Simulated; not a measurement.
All numbers below come from DFT PBE, scalar-relativistic, plane waves, PAW. All cells share a 420 eV cutoff and Γ-centred k meshes spaced at most about 0.3 Å⁻¹ (about 0.25 or finer for metals, 2π included). No spin polarisation.

Each guess is relaxed in cell and atoms at zero pressure, on a coarse mesh first where it starts far from rest and then on a converged one. The steps can't lower the symmetry of the start, but it can rise. Energies are static (0 K, no zero-point motion).

Two unrelaxed guesses for BeZn₂Te₃:

A.

```cif
data_structure
_symmetry_space_group_name_H-M 'P-62m'
_symmetry_Int_Tables_number 189
_cell_length_a 4.3569
_cell_length_b 4.3569
_cell_length_c 8.1956
_cell_angle_alpha 90.000
_cell_angle_beta 90.000
_cell_angle_gamma 120.000
_cell_volume 134.73
loop_
_atom_site_label
_atom_site_type_symbol
_atom_site_symmetry_multiplicity
_atom_site_Wyckoff_symbol
_atom_site_fract_x
_atom_site_fract_y
_atom_site_fract_z
_atom_site_occupancy
Be1 Be 1 a 0.00000 0.00000 0.00000 1
Zn1 Zn 2 e 0.00000 0.00000 0.25335 1
Te1 Te 3 f 0.62683 0.00000 0.00000 1
```

B.

```cif
data_structure
_symmetry_space_group_name_H-M 'P4mm'
_symmetry_Int_Tables_number 99
_cell_length_a 3.8872
_cell_length_b 3.8872
_cell_length_c 8.2525
_cell_angle_alpha 90.000
_cell_angle_beta 90.000
_cell_angle_gamma 90.000
_cell_volume 124.70
loop_
_atom_site_label
_atom_site_type_symbol
_atom_site_symmetry_multiplicity
_atom_site_Wyckoff_symbol
_atom_site_fract_x
_atom_site_fract_y
_atom_site_fract_z
_atom_site_occupancy
Be1 Be 1 a 0.00000 0.00000 0.62515 1
Zn1 Zn 1 b 0.50000 0.50000 0.72860 1
Zn2 Zn 1 a 0.00000 0.00000 0.27024 1
Te1 Te 2 c 0.50000 0.00000 0.99856 1
Te2 Te 1 b 0.50000 0.50000 0.37889 1
```

Task: Where do they end, and which end is lower?

Result: B ends lower, by 13 meV/atom. A: P-62m at 22.5 Å³/atom → P-62m at 39.0 Å³/atom; B: P4mm at 20.8 Å³/atom → P4mm at 28.9 Å³/atom. Counting Te atoms around Be and Zn (those within 1.25 times the shortest such distance or 1.15 times the sum of covalent radii; a plus sign parts nearer from farther groups; the shortest distance is added where it is long for a bond; a slash parts the counts of unlike sites), the end of A has Be 3, Zn 3 from 3.2 Å and the end of B has Be 4, Zn 1+4/4+4 from 3.4 Å. End of A. Conventional cell: a = 6.299 Å, c = 6.804 Å. Be has 2 Zn at 2.21 Å and 3 Te at 2.33 Å; Zn is surrounded by 1 Be at 2.21 Å, 1 Zn at 2.37 Å and 3 Te at 3.22 Å; Te has 1 Be at 2.33 Å. End of B. Conventional cell: a = 4.670 Å, c = 7.958 Å. Around Be lie 1 Zn at 2.28 Å and 4 Te at 2.61 Å; around Zn on its first site lie 1 Te at 2.50 Å and 4 Te at 2.88 Å; Te on a site of symmetry 2mm is surrounded by 2 Be at 2.61 Å, 2 Zn at 2.88 Å and 4 Te at 3.30 Å; 2 more sites not described.

Ends held by symmetry can be saddle points. Neither end is the lowest form computed: that has Be and Zn ordered on zinc blende sites, space group P3m1 (No. 156) and lies 0.63 eV/atom below the better end. Even the lowest of the cells shown lies +0.23 eV/atom against the elements. For metals, differences of a few meV/atom aren't resolved. Weakly bound directions are ill-defined at this level, which has no dispersion term (P4mm), and this can change margins and order among such cells. These runs have no spin–orbit coupling, which can matter for Te. Some types were kept out of the candidates beforehand, so the set may lack a known form.
